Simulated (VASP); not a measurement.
# PbS in VASP: work function with LDA

Aim: the work function of PbS with LDA.

Everything below comes from runs of VASP 6.6.1. Logs are shortened: lines on timing, memory, paths and dates and some standing lists are left out, and cuts for length are marked.

### Step 1. Starting point

The cell holds a slab with vacuum, 16 atoms: a = 4.136 Å, b = 5.849 Å, c = 28.477 Å, α = 90.00°, β = 90.00°, γ = 90.00°.

The cell was built by a generator and needn't be a form met in nature.

### Step 2. Work function, LDA

Input file INCAR:

```
SYSTEM = PbS
  PREC = Accurate
  ENCUT = 520
  EDIFF = 1E-6
  ISMEAR = 0
  SIGMA = 0.03
  LREAL = .FALSE.
  LASPH = .TRUE.
  NELM = 80
  ALGO = Normal
  ISIF = 2
  LWAVE = .FALSE.
  LCHARG = .TRUE.
  LDIPOL = .TRUE.
  IDIPOL = 3
  DIPOL = 0.5 0.5 0.500
  GGA = CA
  LVHAR = .TRUE.
  LVACPOTAV = .TRUE.
  KPAR = 4
```

Input file KPOINTS:

```
Automatic mesh
0
G
  6 5 1
  0 0 0
```

Input file POSCAR:

```
PbS                                     
1.0
    4.1361503600      0.0000000000      0.0000000000
    0.0000000000      5.8494000000      0.0000000000
    0.0000000000      0.0000000000     28.4765733500
  Pb              S             
     8     8
Direct
     0.0000000000000000    0.0000000000000000    0.2470128429636682
     0.5000000000000000    0.5000000000000000    0.3124990173484752
     0.0000000000000000    0.0000000000000000    0.3925040913708395
     0.5000000000000000    0.5000000000000000    0.4612097831357881
     0.0000000000000000    0.0000000000000000    0.5387867468642163
     0.5000000000000000    0.5000000000000000    0.6074959086291606
     0.0000000000000000    0.0000000000000000    0.6874975126515218
     0.5000000000000000    0.5000000000000000    0.7529871570363320
     0.0000000000000000    0.5000000000000000    0.2494031257658776
     0.5000000000000000    0.0000000000000000    0.3097718841032500
     0.0000000000000000    0.5000000000000000    0.3951102622826955
     0.5000000000000000    0.0000000000000000    0.4586803484580253
     0.0000000000000000    0.5000000000000000    0.5413161815419790
     0.5000000000000000    0.0000000000000000    0.6048897377173044
     0.0000000000000000    0.5000000000000000    0.6902246458967469
     0.5000000000000000    0.0000000000000000    0.7505968742341222
```

Potentials or basis: VASP PAW LDA potentials, release 64 (Pb_d, S).

Started as:

```bash
cat potpaw_LDA.64/Pb_d/POTCAR potpaw_LDA.64/S/POTCAR > POTCAR
mpirun -np 4 vasp_std > vasp.out
```

OUTCAR:

```text
SYSTEM = PbS
   PREC = Accurate
   ENCUT = 520
   EDIFF = 1E-6
   ISMEAR = 0
   LREAL = .FALSE.
   LASPH = .TRUE.
   NELM = 80
   ISIF = 2
   GGA = CA

 ion  position               nearest neighbor table
   1  0.000  0.000  0.247-  10 2.73  10 2.73   9 2.93   9 2.93   2 4.04   2 4.04   2 4.04   2 4.04

   2  0.500  0.500  0.312-   9 2.74   9 2.74  10 2.93  10 2.93  11 3.13  11 3.13   1 4.04   1 4.04
                             1 4.04   1 4.04
   3  0.000  0.000  0.393-  12 2.80  12 2.80  11 2.93  11 2.93  10 3.13  10 3.13   4 4.08   4 4.08
                             4 4.08   4 4.08
   4  0.500  0.500  0.461-  11 2.80  11 2.80  12 2.93  12 2.93  13 3.08  13 3.08   3 4.08   3 4.08
                             3 4.08   3 4.08
   5  0.000  0.000  0.539-  14 2.80  14 2.80  13 2.93  13 2.93  12 3.08  12 3.08   6 4.08   6 4.08
                             6 4.08   6 4.08
   6  0.500  0.500  0.607-  13 2.80  13 2.80  14 2.93  14 2.93  15 3.13  15 3.13   5 4.08   5 4.08
                             5 4.08   5 4.08
   7  0.000  0.000  0.687-  16 2.74  16 2.74  15 2.93  15 2.93  14 3.13  14 3.13   8 4.04   8 4.04
                             8 4.04   8 4.04
   8  0.500  0.500  0.753-  15 2.73  15 2.73  16 2.93  16 2.93   7 4.04   7 4.04   7 4.04   7 4.04

   9  0.000  0.500  0.249-   2 2.74   2 2.74   1 2.93   1 2.93
  10  0.500  0.000  0.310-   1 2.73   1 2.73   2 2.93   2 2.93   3 3.13   3 3.13
  11  0.000  0.500  0.395-   4 2.80   4 2.80   3 2.93   3 2.93   2 3.13   2 3.13
  12  0.500  0.000  0.459-   3 2.80   3 2.80   4 2.93   4 2.93   5 3.08   5 3.08
  13  0.000  0.500  0.541-   6 2.80   6 2.80   5 2.93   5 2.93   4 3.08   4 3.08
  14  0.500  0.000  0.605-   5 2.80   5 2.80   6 2.93   6 2.93   7 3.13   7 3.13
  15  0.000  0.500  0.690-   8 2.73   8 2.73   7 2.93   7 2.93   6 3.13   6 3.13
  16  0.500  0.000  0.751-   7 2.74   7 2.74   8 2.93   8 2.93

  LATTYP: Found a simple orthorhombic cell.
 ALAT       =     4.1361503600
 B/A-ratio  =     1.4142135781
 C/A-ratio  =     6.8848012938

  Lattice vectors:

 A1 = (   4.1361503600,   0.0000000000,   0.0000000000)
 A2 = (   0.0000000000,   5.8494000000,   0.0000000000)
 A3 = (   0.0000000000,   0.0000000000,  28.4765733500)

Analysis of symmetry for initial positions (statically):
=====================================================================
 Subroutine PRICEL returns:
 Original cell was already a primitive cell.

 Routine SETGRP: Setting up the symmetry group for a
 simple orthorhombic supercell.

 Subroutine GETGRP returns: Found  8 space group operations
 (whereof  4 operations were pure point group operations)
 out of a pool of  8 trial point group operations.

The static configuration has the point symmetry C_2v.
 The point group associated with its full space group is D_2h.

Analysis of symmetry for dynamics (positions and initial velocities):
=====================================================================
 Subroutine PRICEL returns:
 Original cell was already a primitive cell.

 Routine SETGRP: Setting up the symmetry group for a
 simple orthorhombic supercell.

 Subroutine GETGRP returns: Found  8 space group operations
 (whereof  4 operations were pure point group operations)
 out of a pool of  8 trial point group operations.

The dynamic configuration has the point symmetry C_2v.
 The point group associated with its full space group is D_2h.

 Subroutine INISYM returns: Found  8 space group operations
 (whereof  4 operations are pure point group operations),
 and found     1 'primitive' translations

----------------------------------------------------------------------------------------

                                     Primitive cell

  volume of cell :     688.9622

  direct lattice vectors                    reciprocal lattice vectors
     4.136150360  0.000000000  0.000000000     0.241770708  0.000000000  0.000000000
     0.000000000  5.849400000  0.000000000     0.000000000  0.170957705  0.000000000
     0.000000000  0.000000000 28.476573350     0.000000000  0.000000000  0.035116585

  length of vectors
     4.136150360  5.849400000 28.476573350     0.241770708  0.170957705  0.035116585

  position of ions in fractional coordinates (direct lattice)
     0.000000000  0.000000000  0.247012843
[... 42 lines left out ...]

 Generating k-lattice:

  Cartesian coordinates                     Fractional coordinates (reciprocal lattice)
     0.040295118  0.000000000  0.000000000     0.166666667  0.000000000  0.000000000
     0.000000000  0.034191541  0.000000000     0.000000000  0.200000000  0.000000000
     0.000000000  0.000000000  0.035116585     0.000000000  0.000000000  1.000000000

  Length of vectors
     0.040295118  0.034191541  0.035116585

  Shift w.r.t. Gamma in fractional coordinates (k-lattice)
     0.000000000  0.000000000  0.000000000

 Subroutine IBZKPT returns following result:
 ===========================================

 Found     12 irreducible k-points:

 Following reciprocal coordinates:
            Coordinates               Weight
  0.000000  0.000000  0.000000      1.000000
  0.166667  0.000000  0.000000      2.000000
  0.333333  0.000000  0.000000      2.000000
  0.500000  0.000000  0.000000      1.000000
  0.000000  0.200000  0.000000      2.000000
  0.166667  0.200000  0.000000      4.000000
  0.333333  0.200000  0.000000      4.000000
  0.500000  0.200000  0.000000      2.000000
  0.000000  0.400000  0.000000      2.000000
  0.166667  0.400000  0.000000      4.000000
  0.333333  0.400000  0.000000      4.000000
  0.500000  0.400000  0.000000      2.000000
   k-points           NKPTS =     12   k-points in BZ     NKDIM =     12   number of bands    NBANDS=     96
   number of dos      NEDOS =    301   number of ions     NIONS =     16
   total plane-waves  NPLWV = 331776
   dimension x,y,z NGX =    32 NGY =   48 NGZ =  216
   dimension x,y,z NGXF=    64 NGYF=   96 NGZF=  432
   ions per type =               8   8
   NGX,Y,Z   is equivalent  to a cutoff of  12.86, 13.64, 12.61 a.u.
   NGXF,Y,Z  is equivalent  to a cutoff of  25.72, 27.28, 25.22 a.u.
 SYSTEM =  PbS
   PREC   = accura    normal or accurate (medium, high low for compatibility)
   ISTART =      0    job   : 0-new  1-cont  2-samecut
   ICHARG =      2    charge: 1-file 2-atom 10-const
   ISPIN  =      1    spin polarized calculation?
   LNONCOLLINEAR =      F non collinear calculations
   LSORBIT =      F    spin-orbit coupling
   LASPH  =      T    aspherical Exc in radial PAW
   ENCUT  =  520.0 eV  38.22 Ry    6.18 a.u.   7.69 10.88 52.95*2*pi/ulx,y,z
   NELM   =     80;   NELMIN=  2; NELMDL= -5     # of ELM steps
   EDIFF  = 0.1E-05   stopping-criterion for ELM
   LREAL  =      F    real-space projection
   EDIFFG = 0.1E-04   stopping-criterion for IOM
   NSW    =      0    number of steps for IOM
   IBRION =     -1    ionic relax: 0-MD 1-quasi-New 2-CG
   NFREE  =      0    steps in history (QN), initial steepest desc. (CG)
   ISIF   =      2    stress and relaxation
   ISYM   =      2    0-nonsym 1-usesym 2-fastsym
   POTIM  = 0.5000    time-step for ionic-motion
   TEBEG  =    0.0;   TEEND  =   0.0 temperature during run
   PSTRESS=    0.0 pullay stress
   NELECT =     160.0000    total number of electrons
   NUPDOWN=      -1.0000    fix difference up-down
   EMIN   =  10.00;   EMAX   =-10.00  energy-range for DOS
   EFERMI =   0.00;   METHOD = LEGACY
   ISMEAR =     0;   SIGMA  =   0.03  broadening in eV -4-tet -1-fermi 0-gaus
   EFERMI_NEDOS =   21; number of points for ismear=-14 and -15
   IALGO  =     38    algorithm
   IMIX   =      4    mixing-type and parameters
     AMIX     =   0.40;   BMIX     =  1.00
     AMIX_MAG =   1.60;   BMIX_MAG =  1.00
  volume/ion in A,a.u.               =      43.06       290.58
  Fermi-wavevector in a.u.,A,eV,Ry     =   1.006274  1.901583 13.777095  1.012588
  Thomas-Fermi vector in A             =   2.139006
   LORBIT       =      0    0 simple, 1 ext, 2 COOP (PROOUT), +10 PAW based schemes
   GGA     = CA    functional components
   LHFCALC =     F    Hartree Fock is set to
   AEXX    =    0.0000 exact exchange contribution
   IVDW    =     0    specifies the selected vdW correction
   LEPSILON=     F    determine dielectric tensor
   LRPA    =     F    only Hartree local field effects (RPA)
 non-spin polarized calculation
 Gauss-broadening in eV      SIGMA  =   0.03
  energy-cutoff  :      520.00
  volume of cell :      688.96
 maximum number of plane-waves:     18574
 NGX is ok and might be reduce to    32
   NGX = 15   NGY = 21   NGZ =105

 number of electron     159.9999987 magnetization

 dipolmoment           0.000000      0.000000      0.003011 electrons x Angstroem

 Free energy of the ion-electron system (eV)
  ---------------------------------------------------
  ext. energy  EPLUGINS =         0.00000000
  ---------------------------------------------------
  free energy    TOTEN  =       -78.42063615 eV

  energy without entropy =      -78.42063615  energy(sigma->0) =      -78.42063615

 E-fermi :   1.5481     XC(G=0):  -6.4460

 val. band max:        1.4073154127   @ k =   0.0000   0.4000   0.0000
 cond. band min:       2.0980985885   @ k =   0.0000   0.4000   0.0000
 fundamental gap:      0.6907831758
 Fermi energy:         1.5480556664

 k-point     1 :       0.0000    0.0000    0.0000
  band No.  band energies     occupation
      1     -15.4977      2.00000
      2     -15.4826      2.00000
      3     -15.4758      2.00000
      4     -15.4607      2.00000
      5     -15.4428      2.00000
      6     -15.4214      2.00000
[... 1129 lines left out ...]
     91       4.1358      0.00000
     92       4.1413      0.00000
 [bands above 92 left out]

------------------------ aborting loop because EDIFF is reached ----------------------------------------

  FORCE on cell =-STRESS in cart. coord.  units (eV):
  Direction    XX          YY          ZZ          XY          YZ          ZX
  --------------------------------------------------------------------------------------
  -------------------------------------------------------------------------------------
  Total       -1.8991543     -1.9160379     -0.1303936      0.0000000      0.0000000      0.0000000
  in kB       -4.4164718     -4.4557345     -0.3032294      0.0000000      0.0000000      0.0000000
  external PRESSURE =      -3.0584786 kB  Pullay stress =       0.0000000 kB

 VOLUME and BASIS-vectors are now :
 -----------------------------------------------------------------------------
  energy-cutoff  :      520.00
  volume of cell :      688.96
      direct lattice vectors                 reciprocal lattice vectors
     4.136150360  0.000000000  0.000000000     0.241770708  0.000000000  0.000000000
     0.000000000  5.849400000  0.000000000     0.000000000  0.170957705  0.000000000
     0.000000000  0.000000000 28.476573350     0.000000000  0.000000000  0.035116585

 POSITION                                       TOTAL-FORCE (eV/Angst)
 -----------------------------------------------------------------------------------
      0.00000      0.00000      7.03408         0.000000      0.000000     -0.003918
      2.06808      2.92470      8.89890         0.000000      0.000000     -0.004502
      0.00000      0.00000     11.17717         0.000000      0.000000      0.000369
      2.06808      2.92470     13.13367         0.000000      0.000000      0.002381
      0.00000      0.00000     15.34280         0.000000      0.000000     -0.002381
      2.06808      2.92470     17.29940         0.000000      0.000000     -0.000369
[... 8 lines left out ...]
      0.00000      2.92470     19.65523         0.000000      0.000000     -0.004407
      2.06808      0.00000     21.37443         0.000000      0.000000      0.000692
 -----------------------------------------------------------------------------------
    total drift:                                0.000000     -0.000000      0.478126

  FREE ENERGIE OF THE ION-ELECTRON SYSTEM (eV)
  ---------------------------------------------------
  free  energy   TOTEN  =       -78.4206361494 eV

  energy  without entropy=      -78.4206361494  energy(sigma->0) =      -78.42063615

 vacuum level on the upper side and lower side of the slab         6.109         6.087
```

It took 4.9 min on 4 MPI ranks of Intel Xeon 6975P-C (Granite Rapids), shared host; peak memory 0.85 GiB.

What came out:

```
Free energy                            : -78.4206 eV
Largest force                          : 0.005 eV/Å
Band gap on the k mesh                 : 0.69 eV, direct
Ionisation potential of the upper face : 4.70 eV
```

Forces in eV/Å, atoms in the order of the input:
```
Pb   0.000  0.000 -0.004
Pb   0.000  0.000 -0.005
Pb   0.000  0.000  0.000
Pb   0.000  0.000  0.002
Pb   0.000  0.000 -0.002
Pb   0.000  0.000  0.000
Pb   0.000  0.000  0.005
Pb   0.000  0.000  0.004
S    0.000  0.000 -0.001
S    0.000  0.000  0.004
S    0.000  0.000  0.002
S    0.000  0.000 -0.002
S    0.000  0.000  0.002
S    0.000  0.000 -0.002
S    0.000  0.000 -0.004
S    0.000  0.000  0.001
```

Levels at points of the mesh, in eV from the valence-band top:
```tsv
k point	band 78	band 79	band 80	band 81	band 82	band 83
(0.00, 0.00, 0.00)	-1.02	-0.58	-0.47	1.21	1.54	1.97
(0.50, 0.00, 0.00)	-1.31	-0.58	-0.57	1.35	1.36	2.35
```

Caveat: spin-orbit coupling is left out, which as a rule narrows the gap of such compounds by several tenths of an eV.
